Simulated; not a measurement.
Trial structure of YAl3N4, not yet relaxed:

Space group P4/mmm (No. 123). a = 3.406 Å, b = 3.406 Å, c = 9.633 Å, α = 90.00°, β = 90.00°, γ = 90.00°
| atom | site | symmetry | x | y | z |
| --- | --- | --- | --- | --- | --- |
| Y | 1a | 4/mmm | 0.0000 | 0.0000 | 0.0000 |
| Al | 2h | 4mm | 0.5000 | 0.5000 | 0.7500 |
| Al | 1b | 4/mmm | 0.0000 | 0.0000 | 0.5000 |
| N | 2g | 4mm | 0.0000 | 0.0000 | 0.7500 |
| N | 1d | 4/mmm | 0.5000 | 0.5000 | 0.5000 |
| N | 1c | 4/mmm | 0.5000 | 0.5000 | 0.0000 |

The calculation used DFT PBE, scalar-relativistic, plane waves, PAW. Settings: cutoff 420 eV, Γ-centred mesh 6×6×2 on the computed 8-atom cell, Gaussian smearing of 0.10 eV; no spin polarisation.

Energies over the elements count from the elements' standard structures at the same level (N₂ as a molecule), with no fitted energy shifts.

Question: How far from equilibrium is it?

Answer: The pressure is -30.7 GPa (the mean over three directions, positive in compression), the largest force is 1.39 eV/Å, and the energy is −0.46 eV/atom against the elements. The shortest distance is 2.41 Å.

Question: How much does it gain on relaxing, and where does it end?

Answer: Relaxing gains about 0.56 eV/atom in 14 ionic steps and ends at −1.021 eV/atom on the finer mesh. The symmetry stays P4/mmm (No. 123). The volume per atom shrinks by 24.8 %, from 14.0 to 10.5 Å³. The shortest distance goes from 2.41 Å (Al–N and Y–N) to 1.90 Å (Al–N). Conventional cell: a = 3.155 Å, c = 8.441 Å. Y is surrounded by 6 N at 2.23–2.32 Å, 4 Y at 3.16 Å and 8 Al at 3.19 Å; Al on a site of symmetry 4mm has 1 N at 1.93 Å, 5 N at 2.23–2.29 Å, 4 Al at 2.95 Å, 4 Al at 3.16 Å and 4 Y at 3.19 Å; N on a site of symmetry 4mm is surrounded by 1 Al at 1.90 Å, 4 Al at 2.23 Å and 1 Y at 2.32 Å; 3 more sites not described.

The last run used an 8×8×4 mesh (in the run's order of axes) for its 8-atom cell and Gaussian smearing of 0.02 eV. The relaxation can't lower the symmetry of the start. A structure relaxed within its symmetry needn't be a true minimum. Another cell of YAl3N4 relaxed alike, in P-4m2, lies 202 meV/atom lower, so this cell isn't the stable form at this level.

Wall time of the runs with 8 atoms in the input, where recorded: PBE single point (2 runs), 1.5 to 6.3 s each; PBE cell relaxation (3 runs), 10 to 19 s each. They ran on one thread of AMD EPYC 9R45 (Zen 5). Launch command: `dft run input.yaml --threads 1 --pin off --max-ram 2560MiB --backend cpu --events-out ev --progress --plain --runs-dir out`. The times give a sense of scale, and aren't a controlled comparison. The hosts were shared with other jobs. The program was a development build.
